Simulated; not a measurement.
# Mg$_{2}$Sn: reading a single point

```
CELL_PARAMETERS angstrom
0.00000 3.27840 3.27840
3.27840 0.00000 3.27840
3.27840 3.27840 0.00000
ATOMIC_POSITIONS crystal
Sn 0.00000 0.00000 0.00000
Mg 0.25000 0.25000 0.25000
Mg 0.75000 0.75000 0.75000
```

The numbers come from plane-wave PAW DFT: r2SCAN, no spin polarisation, 500 eV, 9×9×9 Γ-centred k points, fermi-dirac occupations (width 0.1237 eV). Nothing was relaxed.

Problem. Describe some of the short contacts.

Solution. Sn–Mg at 2.84 Å: least valence density 0.17 e/Å³ and ELF 0.09 there, a closed-shell (ionic or weak) contact. Mg–Mg at 3.28 Å: least valence density 0.10 e/Å³ and ELF 0.34 there. These are pseudo-fields; inside the PAW spheres they differ from the all-electron ones.

Problem. Is it stable against the elements?

Solution. -0.23 eV an atom against the elements' usual phases (free molecules for gases, crystals otherwise, with no correction for O₂ or N₂), so it is bound against them; other compounds may still compete. Relaxing would lower it.

Problem. Which element gives electrons and which takes them?

Solution. Bader charges in e: Mg +1.53, Sn -3.07. In the mean Mg gives up most and Sn takes most.

Problem. Is there a gap, and of what kind?

Solution. The gap is 0.32 eV, indirect (the least direct gap found is 2.45 eV). A semilocal functional usually gives too small a gap.

Origin: a known structure type with other elements, at an estimated volume, so it need not be a known compound. Caveats: no spin-orbit coupling, which can shift this gap by tenths of an eV.

Time and hardware: the run behind this (3 atoms in its input) took 31 s of wall time on one thread (processor not recorded). The program was a development build.
